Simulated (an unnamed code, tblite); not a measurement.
CaTlCl$_{3}$: GFN1-xTB, run from Python

These are simulated results from tblite 0.8.0, not measurements. The cell was built from a prototype and was relaxed with r2SCAN in plane waves (unnamed code). It may be hypothetical. All runs are without spin polarisation.

The symmetry is Pm-3m (No. 221, cubic); a = 5.335 Å in the conventional setting, 30.37 Å³ an atom. Around Tl lie 12 Cl at 3.77 Å; around Ca lie 6 Cl at 2.67 Å; around Cl lie 2 Ca at 2.67 Å and 4 Tl at 3.77 Å.

tblite solves periodic systems at the zone centre alone, so the script builds a cluster of 2×2×2 conventional cells (40 atoms), which folds in a coarse mesh of k points.

run.py reads:

```python
import json
from ase import Atoms
from ase.build import make_supercell
from ase.units import Bohr, GPa, Hartree
from tblite.interface import Calculator

atoms = Atoms(['Tl', 'Ca', 'Cl', 'Cl', 'Cl'],
              cell=[[5.33509418, 0.0, 0.0], [0.0, 5.33509418, 0.0], [0.0, 0.0, 5.33509418]],
              scaled_positions=[[0.0, 0.0, 0.0], [0.5, 0.5, 0.5], [0.5, 0.5, 0.0], [0.5, 0.0, 0.5], [0.0, 0.5, 0.5]],
              pbc=True)
cluster = make_supercell(atoms, [[2, 0, 0], [0, 2, 0], [0, 0, 2]])
calc = Calculator('GFN1-xTB', cluster.numbers, cluster.positions / Bohr, lattice=cluster.cell[:] / Bohr, periodic=cluster.pbc)
calc.set('temperature', 0.02 / Hartree)
calc.set('max-iter', 150)
res = calc.singlepoint()
levels = res.get('orbital-energies') * Hartree
nv = round(res.get('orbital-occupations').sum() / 2)
cells = len(cluster) // len(atoms)
out = {'energy_per_cell': res.get('energy') * Hartree / cells, 'homo': levels[nv - 1], 'lumo': levels[nv],
       'stress': (-res.get('virial') * Hartree / cluster.get_volume() / GPa).tolist(), 'charges': res.get('charges')[:len(atoms)].tolist(), 'electrons': 2 * nv / cells}
json.dump(out, open('results.json', 'w'))
for key, value in out.items():
    print(key, value)
```

Command: `python run.py`.

Output:

```
------------------------------------------------------------
  cycle        total energy    energy error   density error
------------------------------------------------------------
      1     -117.0961810780  -1.1691585E+02   6.3066745E-01
      2     -118.8626920939  -1.7665110E+00   3.3186375E-01
      3     -118.9438320731  -8.1139979E-02   1.7968724E-01
      4     -118.9583883183  -1.4556245E-02   5.4743449E-02
      5     -118.9666463634  -8.2580451E-03   4.5874235E-02
      6     -118.9909400174  -2.4293654E-02   9.3238158E-03
      7     -118.9916200552  -6.8003781E-04   4.5486012E-03
      8     -118.9918571949  -2.3713963E-04   2.6783665E-04
      9     -118.9918577897  -5.9485485E-07   8.5866754E-05
     10     -118.9918578715  -8.1732054E-08   4.7059206E-06
------------------------------------------------------------

energy_per_cell -404.7416722870884
homo -16.712338777744527
lumo -13.646655110013233
stress [[-6.229603836738903, 4.0094884103483077e-05, 4.009488399582539e-05], [4.009488410352996e-05, -6.229603836738958, 4.009488400420223e-05], [4.009488399585289e-05, 4.0094884004125305e-05, -6.229603836738969]]
charges [0.41643013061795275, 0.29314652856748413, -0.23650786695724202, -0.23650786695724893, -0.23650786695725207]
electrons 26.0
```

The cycle table is in hartree for the whole cluster, and the lines after it are in eV (the energy for one cell). The printed stress is in GPa and positive in compression, and the pressure is its mean diagonal.

GFN1-xTB gives a gap of 3.07 eV. On the same cell, plane-wave PBE (unnamed code, 6×6×6 k points and the special points) gives a gap of 3.99 eV and r2SCAN a gap of 4.48 eV; on shared hosts these took about 10 and 26 core-seconds on the 5-atom cell. Spin-orbit coupling, left out in all these runs, can cut or reorder the gap by tenths of an eV, up to about 1 eV with Pb or Bi. xTB was fitted to molecules, so gaps, charges and pressures of solids can be far off, and the gap also depends on the size of the cluster.

The same script was run on cells scaled at fixed shape and fractional coordinates:

```json
{"volume (Å³/atom)": "26.73", "energy (meV/atom)": "-104.7", "pressure (GPa, positive in compression)": "-3.42", "gap (eV)": "3.54"}
{"volume (Å³/atom)": "28.55", "energy (meV/atom)": "-62.8", "pressure (GPa, positive in compression)": "-4.61", "gap (eV)": "3.29"}
{"volume (Å³/atom)": "30.37", "energy (meV/atom)": "0.0", "pressure (GPa, positive in compression)": "-6.23", "gap (eV)": "3.07"}
{"volume (Å³/atom)": "32.19", "energy (meV/atom)": "74.1", "pressure (GPa, positive in compression)": "-6.71", "gap (eV)": "2.87"}
{"volume (Å³/atom)": "34.02", "energy (meV/atom)": "151.5", "pressure (GPa, positive in compression)": "-6.86", "gap (eV)": "2.66"}
```

The minimum lies beyond the smallest of these volumes.

xTB was fitted mostly to molecules, and a small cluster samples few k points, so gaps, pressures and kinks along a curve can be far from a solid's.

Spin-orbit coupling is left out; in compounds of Pb, Bi, Tl or Hg it can lower a gap by up to about 1 eV, split its edges or invert the bands.
